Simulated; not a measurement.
Y started on a Ta site in cubic perovskite KTaO3, 40 atoms, charge 0

All numbers come from an electronic-structure code (PAW, plane waves, no spin–orbit coupling) at the single k point (¼, ¼, ¼) without its symmetry partners. The atoms were relaxed with PBEsol in a fixed cell; other functionals are single points on those atoms unless said otherwise. The valence top and gap of the host come from its small cell on a dense mesh, with the band extrema sought between the mesh points, lined up by the mean potential, PBEsol gap 2.13 eV, r²SCAN gap 2.63 eV.

Cell: a = 7.971 Å, b = 7.971 Å, c = 7.971 Å, α = 90.00°, β = 90.00°, γ = 90.00°.

Nearest atoms after relaxation, from the placed atom (for vacancies from the middle of the vacant sites): O at 2.13 Å, O at 2.13 Å, O at 2.13 Å, O at 2.13 Å, O at 2.13 Å, O at 2.13 Å, K at 3.46 Å, K at 3.46 Å.

Chemical potentials μ are those of reference phases of the elements at zero temperature by the same functional (the usual solids, diamond for C, grey Sn, and the molecules H2, N2, O2, F2, Cl2, Br2 and S8).

```csv
functional,E(defect) − E(host) − Σ nμ + q·E_VBM (eV),monopole (eV),alignment (eV),formation energy at E_F = VBM (eV),moment (μB),"wall time, shared host"
PBEsol,4.90,0.00,0.00,4.90,2.0,65 s on 7 threads of Neoverse-V2 (relaxation)
r²SCAN,5.44,0.00,0.00,5.44,2.0,47 s on 7 threads of Neoverse-V2
```

r²SCAN one-electron levels near the gap (the ten most localised at most), from the host's valence top:

```
level (eV)  spin  filling  atoms sharing it  element of the atom with most weight
     -0.29  down     1.00              10.4                                     O
     -0.24    up     1.00              15.7                                spread
     -0.22    up     1.00              18.9                                spread
     -0.21  down     1.00              11.3                                     O
     -0.19  down     1.00              13.2                                spread
     -0.18    up     1.00              18.1                                spread
     -0.14  down     1.00              15.8                                spread
      0.12  down     0.98              17.0                                spread
      0.20  down     0.02              13.9                                spread
      0.25  down     0.00              15.8                                spread
```

PBEsol tends to spread a hole over several anions where a hybrid would trap it on one, and single points on PBEsol atoms lack that distortion.

All elements are taken at their own reference at once; growth conditions shift these energies, within the limits that competing phases set.

The ideal cubic host may itself distort, and that gain is in these energies.

One k point and a cell of this size can leave errors of several tenths of an eV in such numbers.
